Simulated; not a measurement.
Method: DFT PBE, scalar-relativistic, plane waves, PAW. Cutoff 420 eV, Γ-centred meshes of about 0.25 Å⁻¹ or finer for metals and 0.3 Å⁻¹ for insulators (2π included), Gaussian smearing. No spin polarisation.

All energies are static (0 K, no zero-point motion).

Two forms of Cd3O were relaxed alike.

A.

```cif
data_structure
_symmetry_space_group_name_H-M 'Cmcm'
_symmetry_Int_Tables_number 63
_cell_length_a 10.1417
_cell_length_b 5.0809
_cell_length_c 6.2960
_cell_angle_alpha 90.000
_cell_angle_beta 90.000
_cell_angle_gamma 90.000
_cell_volume 324.43
loop_
_atom_site_label
_atom_site_type_symbol
_atom_site_symmetry_multiplicity
_atom_site_Wyckoff_symbol
_atom_site_fract_x
_atom_site_fract_y
_atom_site_fract_z
_atom_site_occupancy
Cd1 Cd 8 g 0.81937 0.43234 0.25000 1
Cd2 Cd 4 a 0.00000 0.00000 0.50000 1
O1 O 4 c 0.00000 0.30567 0.75000 1
```

B.

```cif
data_structure
_symmetry_space_group_name_H-M 'P6_3/mcm'
_symmetry_Int_Tables_number 193
_cell_length_a 5.2923
_cell_length_b 5.2923
_cell_length_c 6.2804
_cell_angle_alpha 90.000
_cell_angle_beta 90.000
_cell_angle_gamma 120.000
_cell_volume 152.34
loop_
_atom_site_label
_atom_site_type_symbol
_atom_site_symmetry_multiplicity
_atom_site_Wyckoff_symbol
_atom_site_fract_x
_atom_site_fract_y
_atom_site_fract_z
_atom_site_occupancy
Cd1 Cd 6 g 0.34732 0.00000 0.25000 1
O1 O 2 b 0.00000 0.00000 0.00000 1
```

Problem. Which would you expect to be lower, and how large is the difference?

Solution. B is lower, by 92 meV/atom. A has space group Cmcm (No. 63), 20.3 Å³/atom and no gap on its mesh; B has space group P6_3/mcm (No. 193), 19.0 Å³/atom and no gap. Counting Cd atoms around O (those within 1.25 times the shortest such distance or 1.15 times the sum of covalent radii, 1.27 where that leaves under three), A has O 4 and B has O 6. The denser one is the lower, and pressure would at first widen the difference. Both come from trial cells of a structure search.

Trial moments fell under 0.15 μB along the way in Cmcm and P6_3/mcm; another start might hold them. With atoms moved at random, B came back. A had no clear such test and can be a saddle point.

Wall-clock times, where recorded: PBE single point (4 runs, 8 atoms), 46 to 67 s each on one thread; PBE cell relaxation (2 runs, 8 atoms), 85 s to 6.2 min each on one thread; PBE phonon run, 7.3 min on 3 threads. They ran on AMD EPYC 7R43 (Zen 3). Launch command of the longest: `dft run input.yaml --threads 3 --pin off --max-ram 7680MiB --backend cpu --events-out ev --progress --plain --runs-dir out`. Each time covers all that its run computed. The hosts were shared, and the program was a development build.
